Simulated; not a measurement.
Runs of the program on CrB. The structure is cubic, space group Fm-3m (No. 225). The conventional cell has a = 4.159 Å, b = 4.159 Å, c = 4.159 Å, α = 90.00°, β = 90.00°, γ = 90.00°. Cr (site symmetry m-3m) is surrounded by 6 B at 2.08 Å. B (site symmetry m-3m) is surrounded by 6 Cr at 2.08 Å. The cell was built by a generator and needn't be a form met in nature.

```tsv
task	level	potentials or basis	cell	cutoff (eV)	gap on the mesh (eV)	pressure (GPa)	moment (μB)	V0 of scaled cells (Å³/atom)	relaxed volume (Å³/atom)	B0 (GPa)
equation of state	PBE	built-in PAW	as given	420	-	-	-	8.99	-	258
relaxation of cell and atoms	r2SCAN+D3(BJ)+ATM	built-in PAW	relaxed	500	none	0.0	0.47	-	(b)	-
relaxation of cell and atoms	r2SCAN	built-in PAW	relaxed	500	none	0.0	(a)	-	8.92	-
relaxation of cell and atoms	r2SCAN+D3(BJ)	built-in PAW	relaxed	500	none	0.0	0.46	-	8.81	-
equation of state	PBE	built-in PAW soft_1	as given	420	-	-	-	8.99	-	258
```

Alike in all rows: spin collinear, ferromagnetic start; k mesh 11 × 11 × 11; smearing fermi-dirac 0.05 eV.

Problem. Fill in the values left out.

Solution. (a) 0.49; (b) 8.86.

Caveats: the magnetic or orbital state may not be the lowest (some runs); the plane-wave basis is chosen anew once the cell has moved, so the energies of steps on either side of that aren't comparable (some runs); a cell with one magnetic atom can't hold antiferromagnetic order, which such compounds often take (some runs); the PAW data sets come from PBE, with cores solved anew for the run's functional, which leaves a small shift of forces and pressure (some runs); pairwise dispersion overbinds metals, which lowers pressure and volume (some runs).

A k mesh can miss the band edges.

A gap of «none» marks a metal or a gap under the smearing width.

Not every run made on this cell is shown here.

Time and hardware: 5 timed runs behind this (inputs of 2 atoms) took 17 to 25 s of wall time each (median 23 s), on 1 to 2 threads of Arm Neoverse V1 or Intel Xeon at 2.3 GHz. Among them: PBE equation of state (2 runs), 17 to 22 s each on one thread; r2SCAN cell relaxation, 23 s on 2 threads; r2SCAN+D3(BJ) cell relaxation, 24 s on 2 threads. This isn't a like-for-like benchmark. The hosts were shared, so the times are rough. The program was a development build.
